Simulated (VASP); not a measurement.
# Na: A learned difference between two levels of theory, by structures for the difference

Na, Im-3m (no. 229), 16 atoms in the cell. PBE, delta-learned machine-learned force field; PAW potentials Na (PBE set).

| Structures for the difference | Force error with the learned difference (meV/Å) | Force error of the base level alone (meV/Å) | Time for a frame with the difference (s) | Time for a frame at the target level (s) | Time (s) |
|---|---|---|---|---|---|
| 8 | 5.5 | 15.3 | 4.2 | 16.4 | 351 |
| 30 | 5.0 | 15.3 | 3.5 | 14.4 | 597 |

## Input of the first row

INCAR.step1:
```
PREC = Normal ; ENCUT = 200
EDIFF = 1E-6 ; ISMEAR = 1
SIGMA = 0.25 ; ALGO = Normal
LREAL = Auto ; LASPH = True
NELM = 80 ; NELMIN = 4
LWAVE = False ; LCHARG = False
GGA = PE ; KPAR = 4
IBRION = 11 ; ISIF = 2
NSW = 8 ; ISYM = 0
```

INCAR.step2, as INCAR.step1 but for:
```
- GGA = PE
+ METAGGA = R2SCAN
+ LMIXTAU = True
```

INCAR.step3:
```
ML_LMLFF = True ; ML_MODE = select
ML_ICRITERIA = 0 ; ML_CTIFOR = 0.002
LWAVE = False ; LCHARG = False
```

INCAR.step4:
```
ML_LMLFF = True ; ML_MODE = refit
LWAVE = False ; LCHARG = False
```

INCAR.step7:
```
PREC = Normal ; ENCUT = 200
EDIFF = 1E-6 ; ISMEAR = 1
SIGMA = 0.25 ; ALGO = Normal
LREAL = Auto ; LASPH = True
NELM = 80 ; NELMIN = 4
LWAVE = False ; LCHARG = False
GGA = PE ; KPAR = 4
IBRION = 11 ; ISIF = 2
NSW = 8 ; ISYM = 0
ML_LMLFF = True ; ML_MODE = delta
ML_OUTPUT_MODE = 1
```

KPOINTS.step1:
```
k-points
0
Gamma
  3 3 3
```

KPOINTS.step3:
```
k-points
0
Gamma
  1 1 1
```

POSCAR.fr.step1:
```
  0.989166778083    0.019635625810    0.971159169295
  0.484555897611    0.969040629170    0.989059468237
  0.967947481690    0.491679355423    0.991229729706
  0.978837205638    0.997158202852    0.437547731837
  0.234511348684    0.252118395787    0.203935627776
  0.507218740669    0.514810138895    0.966478026103
  0.463592917200    0.989767348008    0.491524369615
  0.694059873526    0.217591326213    0.227279741652
  0.945106233557    0.476368814096    0.448036548828
  0.266210234126    0.690634586881    0.253883243153
  0.254385574785    0.278874861132    0.740743369583
  0.507117721473    0.492992911996    0.479146653200
  0.737978391636    0.751912952688    0.227369363934
  0.746885130906    0.229676214611    0.732989243753
  0.210683399437    0.716004129624    0.715870370892
  0.724172251189    0.772213404778    0.724546716709

  0.004104856845    0.949213230310    0.039138737139
  0.508887073321    0.989649358548    0.034030388525
  0.998221168295    0.470463574898    0.049646733658
  0.024267865961    0.940240472102    0.544864795667
  0.240170945339    0.223069686233    0.290570008833
  0.541659198263    0.461088109500    0.042253382380
  0.534027069542    0.985287646569    0.491753097290
  0.788637876216    0.196679092229    0.289690554298
  0.963327122391    0.483841307467    0.535066096137
  0.273477199317    0.691129163584    0.228545174309
  0.244001881480    0.168842927539    0.794324387666
  0.515016544338    0.509856131350    0.498838424722
  0.753261173592    0.754067158195    0.272960796454
  0.734341008546    0.240501787420    0.781610607732
  0.274134135125    0.689485068595    0.763954147028
  0.750548400756    0.767048733636    0.787552109553

  0.031963474373    0.967165273548    0.050259512622
  0.470072676914    0.998833014488    0.032624978222
  0.979518166552    0.448578763765    0.070409755134
  0.013203632769    0.919891535846    0.553692813071
  0.261168539988    0.175574869527    0.279746428232
  0.527540751430    0.437943138378    0.055286492139
  0.452024333733    0.977866869604    0.623028255325
  0.781709089242    0.196714826237    0.321618421358
  0.993645777370    0.511910648849    0.519196921191
  0.249575343891    0.734682464117    0.262702688697
  0.220424388474    0.286849191836    0.788006929207
  0.509229005701    0.516007959873    0.510422481532
  0.744944178921    0.710171241977    0.297250217637
  0.760171874634    0.193326076871    0.718924965136
  0.253983432622    0.681780202246    0.760301684230
  0.768077676389    0.696846676401    0.792019775564

  0.924540801571    0.945781462848    0.019743223896
  0.464857988651    0.928146536237    0.987491924018
  0.954029932276    0.428909007340    0.038171965403
  0.921910307984    0.937363585805    0.535127308928
  0.193770070616    0.167633040063    0.295536612439
  0.431066584591    0.419518257339    0.056829011105
  0.472856075845    0.944505539330    0.505736743424
  0.726926784984    0.185220917615    0.353152737463
  0.958906998866    0.468873871262    0.543404620884
  0.209330526523    0.712033820789    0.306905147694
  0.203204417739    0.177219573788    0.747305531125
  0.427197767959    0.444681138802    0.539063445528
  0.690287564908    0.673427444227    0.250736367612
  0.693240570982    0.222548903972    0.773280624050
  0.173102423002    0.687152604100    0.771664171192
  0.687602270070    0.696665223744    0.742846766673

  0.945320293232    0.918770384891    0.095439863663
  0.396904346245    0.892812669752    0.024402290233
  0.900386050660    0.342643655075    0.084755230596
  0.973093426610    0.918527611031    0.523614192467
  0.246202746121    0.193220133622    0.312086089981
  0.432811630555    0.382926197932    0.032560526408
  0.413993643629    0.873191962234    0.557565430716
  0.625814088464    0.095289382241    0.293001878318
  0.912614987292    0.412279828946    0.521942407667
  0.185695308559    0.617264585080    0.287395684554
  0.194527958890    0.118153438441    0.838853006822
  0.403998800578    0.452560229332    0.588414411847
  0.651432525532    0.631427877936    0.270713537117
  0.706487848467    0.118534924543    0.764232924021
  0.090269676079    0.628803404056    0.827982694721
  0.719015886187    0.637514971774    0.782543144708

  0.927609336107    0.873587509043    0.066172743434
  0.404050868265    0.895228572961    0.078159099314
  0.883800600488    0.425122432306    0.062353547172
  0.959326361405    0.909394602794    0.558118591684
  0.179913382873    0.142249435985    0.286893761781
  0.466141259928    0.393625404398    0.061768370201
  0.401576032214    0.905660442826    0.606255538736
  0.660011062611    0.125727709677    0.315299828738
  0.958494371186    0.441938593953    0.567772637515
  0.175880899194    0.658789802563    0.255500117700
  0.162078857750    0.156427977568    0.850706349534
  0.403810910935    0.409182928884    0.582478711932
  0.657519749929    0.659649212065    0.314316531852
  0.672454135561    0.122045871974    0.887803547938
  0.212424525101    0.626972549308    0.853402182470
  0.701530343757    0.656892850839    0.789471477310

  0.939620326621    0.861456498253    0.216109699863
  0.470302727275    0.926877332465    0.132731923359
  0.944099574719    0.418701199549    0.084638872437
  0.001646622606    0.933267402280    0.623731542798
  0.187865726676    0.186618951822    0.331832956308
  0.442097496512    0.419196410501    0.079340914235
  0.480628576167    0.905716914613    0.577428904418
  0.704623057930    0.203849178381    0.441597825785
  0.985830226848    0.453395046640    0.625150544442
  0.226606924176    0.599107881024    0.385319069290
  0.237985322483    0.165817702580    0.846302334802
  0.448034390163    0.382768449185    0.628401463991
  0.692853156393    0.585474634919    0.368987279985
  0.705300610441    0.209843685381    0.866934377641
  0.215678707344    0.692297513393    0.835270356510
  0.719839089775    0.675244452388    0.891665938322
```

POSCAR.fr.step2:
```
  0.989166778083    0.019635625810    0.971159169295
  0.484555897611    0.969040629170    0.989059468237
  0.967947481690    0.491679355423    0.991229729706
  0.978837205638    0.997158202852    0.437547731837
  0.234511348684    0.252118395787    0.203935627776
  0.507218740669    0.514810138895    0.966478026103
  0.463592917200    0.989767348008    0.491524369615
  0.694059873526    0.217591326213    0.227279741652
  0.945106233557    0.476368814096    0.448036548828
  0.266210234126    0.690634586881    0.253883243153
  0.254385574785    0.278874861132    0.740743369583
  0.507117721473    0.492992911996    0.479146653200
  0.737978391636    0.751912952688    0.227369363934
  0.746885130906    0.229676214611    0.732989243753
  0.210683399437    0.716004129624    0.715870370892
  0.724172251189    0.772213404778    0.724546716709

  0.004104856845    0.949213230310    0.039138737139
  0.508887073321    0.989649358548    0.034030388525
  0.998221168295    0.470463574898    0.049646733658
  0.024267865961    0.940240472102    0.544864795667
  0.240170945339    0.223069686233    0.290570008833
  0.541659198263    0.461088109500    0.042253382380
  0.534027069542    0.985287646569    0.491753097290
  0.788637876216    0.196679092229    0.289690554298
  0.963327122391    0.483841307467    0.535066096137
  0.273477199317    0.691129163584    0.228545174309
  0.244001881480    0.168842927539    0.794324387666
  0.515016544338    0.509856131350    0.498838424722
  0.753261173592    0.754067158195    0.272960796454
  0.734341008546    0.240501787420    0.781610607732
  0.274134135125    0.689485068595    0.763954147028
  0.750548400756    0.767048733636    0.787552109553

  0.031963474373    0.967165273548    0.050259512622
  0.470072676914    0.998833014488    0.032624978222
  0.979518166552    0.448578763765    0.070409755134
  0.013203632769    0.919891535846    0.553692813071
  0.261168539988    0.175574869527    0.279746428232
  0.527540751430    0.437943138378    0.055286492139
  0.452024333733    0.977866869604    0.623028255325
  0.781709089242    0.196714826237    0.321618421358
  0.993645777370    0.511910648849    0.519196921191
  0.249575343891    0.734682464117    0.262702688697
  0.220424388474    0.286849191836    0.788006929207
  0.509229005701    0.516007959873    0.510422481532
  0.744944178921    0.710171241977    0.297250217637
  0.760171874634    0.193326076871    0.718924965136
  0.253983432622    0.681780202246    0.760301684230
  0.768077676389    0.696846676401    0.792019775564

  0.924540801571    0.945781462848    0.019743223896
  0.464857988651    0.928146536237    0.987491924018
  0.954029932276    0.428909007340    0.038171965403
  0.921910307984    0.937363585805    0.535127308928
  0.193770070616    0.167633040063    0.295536612439
  0.431066584591    0.419518257339    0.056829011105
  0.472856075845    0.944505539330    0.505736743424
  0.726926784984    0.185220917615    0.353152737463
  0.958906998866    0.468873871262    0.543404620884
  0.209330526523    0.712033820789    0.306905147694
  0.203204417739    0.177219573788    0.747305531125
  0.427197767959    0.444681138802    0.539063445528
  0.690287564908    0.673427444227    0.250736367612
  0.693240570982    0.222548903972    0.773280624050
  0.173102423002    0.687152604100    0.771664171192
  0.687602270070    0.696665223744    0.742846766673

  0.945320293232    0.918770384891    0.095439863663
  0.396904346245    0.892812669752    0.024402290233
  0.900386050660    0.342643655075    0.084755230596
  0.973093426610    0.918527611031    0.523614192467
  0.246202746121    0.193220133622    0.312086089981
  0.432811630555    0.382926197932    0.032560526408
  0.413993643629    0.873191962234    0.557565430716
  0.625814088464    0.095289382241    0.293001878318
  0.912614987292    0.412279828946    0.521942407667
  0.185695308559    0.617264585080    0.287395684554
  0.194527958890    0.118153438441    0.838853006822
  0.403998800578    0.452560229332    0.588414411847
  0.651432525532    0.631427877936    0.270713537117
  0.706487848467    0.118534924543    0.764232924021
  0.090269676079    0.628803404056    0.827982694721
  0.719015886187    0.637514971774    0.782543144708

  0.927609336107    0.873587509043    0.066172743434
  0.404050868265    0.895228572961    0.078159099314
  0.883800600488    0.425122432306    0.062353547172
  0.959326361405    0.909394602794    0.558118591684
  0.179913382873    0.142249435985    0.286893761781
  0.466141259928    0.393625404398    0.061768370201
  0.401576032214    0.905660442826    0.606255538736
  0.660011062611    0.125727709677    0.315299828738
  0.958494371186    0.441938593953    0.567772637515
  0.175880899194    0.658789802563    0.255500117700
  0.162078857750    0.156427977568    0.850706349534
  0.403810910935    0.409182928884    0.582478711932
  0.657519749929    0.659649212065    0.314316531852
  0.672454135561    0.122045871974    0.887803547938
  0.212424525101    0.626972549308    0.853402182470
  0.701530343757    0.656892850839    0.789471477310

  0.939620326621    0.861456498253    0.216109699863
  0.470302727275    0.926877332465    0.132731923359
  0.944099574719    0.418701199549    0.084638872437
  0.001646622606    0.933267402280    0.623731542798
  0.187865726676    0.186618951822    0.331832956308
  0.442097496512    0.419196410501    0.079340914235
  0.480628576167    0.905716914613    0.577428904418
  0.704623057930    0.203849178381    0.441597825785
  0.985830226848    0.453395046640    0.625150544442
  0.226606924176    0.599107881024    0.385319069290
  0.237985322483    0.165817702580    0.846302334802
  0.448034390163    0.382768449185    0.628401463991
  0.692853156393    0.585474634919    0.368987279985
  0.705300610441    0.209843685381    0.866934377641
  0.215678707344    0.692297513393    0.835270356510
  0.719839089775    0.675244452388    0.891665938322
```

6 further input files aren't shown.

Commands (each step's output is kept before the next begins):
```
cat potpaw_PBE.64/Na/POTCAR > POTCAR
# POSCAR.fr: 7 further structures after the one in POSCAR, taken evenly from ML_AB
cp INCAR.step1 INCAR
cp KPOINTS.step1 KPOINTS
cp POSCAR.step1 POSCAR
mpirun -np 4 vasp_std < POSCAR.fr > vasp.out
# POSCAR.fr: 7 further structures after the one in POSCAR, taken evenly from ML_AB
cp INCAR.step2 INCAR
mpirun -np 4 vasp_std < POSCAR.fr > vasp.out
# ML_AB written from the two interactive runs: energies, forces and stresses of the target level less those of the base level
cp INCAR.step3 INCAR
cp KPOINTS.step3 KPOINTS
cp POSCAR.step3 POSCAR
mpirun -np 4 vasp_gam > vasp.out
cp ML_ABN ML_AB
cp INCAR.step4 INCAR
mpirun -np 4 vasp_gam > vasp.out
# POSCAR.test: 7 further structures after the one in POSCAR, taken evenly from XDATCAR of a force-field run
cp INCAR.step1 INCAR
cp KPOINTS.step1 KPOINTS
cp POSCAR.step5 POSCAR
mpirun -np 4 vasp_std < POSCAR.test > vasp.out
# POSCAR.test: 7 further structures after the one in POSCAR, taken evenly from XDATCAR of a force-field run
cp INCAR.step2 INCAR
mpirun -np 4 vasp_std < POSCAR.test > vasp.out
cp ML_FFN ML_FF
# POSCAR.test: 7 further structures after the one in POSCAR, taken evenly from XDATCAR of a force-field run
cp INCAR.step7 INCAR
mpirun -np 4 vasp_std < POSCAR.test > vasp.out
```

Changes of the last row against the first:
```
(steps 1 and 2)
- NSW = 8
+ NSW = 30
```

VASP 6.6.1 took 351 s on 4 cores (AMD EPYC 9R45 (Zen 5)), a shared host.
